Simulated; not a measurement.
**One structure, 3 elements: Te3P, Te3As, BiTe3**

Plane-wave DFT with scalar-relativistic PAW potentials, cutoff 420 eV, Γ-centred meshes chosen by cell and gap, Gaussian smearing with energies taken to zero width. Every cell was relaxed (cell and atoms) in a run of its own, within the symmetry of its start. Functional: PBE.

All members share space group P6_3/mmc and the same sites; only the element on one set of sites changes (P, As, Bi). Members needn't be the stable form of their composition. Energies over the elements, where given, are against the elements' standard states in the same functional (H₂, N₂, O₂ and halogens uncorrected, Hg as a solid). The first member:

Space group P6_3/mmc (No. 194). a = 5.032 Å, b = 5.032 Å, c = 10.050 Å, α = 90.00°, β = 90.00°, γ = 120.00°
```
atom site symmetry x y z
  Te    2b      -6m2  0.0000  0.0000  0.2500
  Te    4f       3m.  0.3333  0.6667  0.5337
   P    2c      -6m2  0.3333  0.6667  0.2500
```

```csv
compound,V (Å³/atom),a (Å),c (Å),energy over elements (eV/atom)
Te3P,27.55,5.032,10.050,0.382
BiTe3,36.18,5.324,11.792,0.123
```

Q: Predict the member with As.

A: V (Å³/atom) 29.44, a (Å) 5.101, c (Å) 10.452, energy over elements (eV/atom) 0.265. Interpolating linearly in period between P and Bi would give 30.43 Å³/atom (3.3 % too large), with 0.295 eV/atom over the elements. Over the whole series the volume grows at each step down the group; all are metallic on the mesh; none is bound against its elements in this structure, and Bi comes closest.

Spin-orbit coupling is left out, which matters for the bands of heavy elements. For Tl, Pb and Bi spin-orbit coupling shifts energies too.

Run times: 7 timed runs behind this (inputs of 2 to 8 atoms) needed 5.6 s to 4.1 min of wall time each (median 23 s), on one thread of various Arm Neoverse and Intel Xeon processors (where recorded). Launch command of the longest: `dft run input.yaml --threads 1 --pin off --max-ram 2560MiB --backend cpu --events-out ev --progress --plain --runs-dir out`. Some hosts were shared, so the times are rough. The program was a development build.
